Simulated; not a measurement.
**Two states of PdF2**

```
Pd F
1.0
     5.13597    0.00000    0.00000
     0.00000    5.13597    0.00000
     0.00000    0.00000    3.37614
Pd F
2 4
Direct
  0.00000 0.00000 0.00000
  0.50000 0.50000 0.50000
  0.30400 0.30400 0.00000
  0.69600 0.69600 0.00000
  0.80400 0.19600 0.50000
  0.19600 0.80400 0.50000
```

Method: PBE, with U_eff = 2.0 eV on Pd d (all-electron-ortho-atomic projectors); PAW, plane waves to 420 eV, 5×5×7 Γ-centred mesh, fermi-dirac occupations (width 0.0145 eV), atoms fixed.

State A: Pd1 up, Pd2 down (collinear spin). State B: Pd1 up, Pd2 up (collinear spin).

Question: Compare the two self-consistent states.

Answer: State A is lower by 44.9 meV an atom at zero smearing.

```tsv
state	free energy (meV/atom)	largest moment in a small sphere (μB)	net moment (μB/cell)	gap on mesh (eV)	pressure (GPa)	largest force (eV/Å)
A	0.0	1.32	0.00	1.35	-0.8	0.07
B	44.9	1.42	4.00	0.27	0.4	0.05
```

Origin: a known structure type with other elements, at an estimated volume, so it need not be a known compound. Caveats: an odd or shifted mesh can miss the band edges, so this level's true gap may be smaller.

Of two timed runs behind this (inputs of 6 atoms), the shorter needed 40 s of wall time and the longer 56 s, on one thread (processor not recorded). The program was a development build.
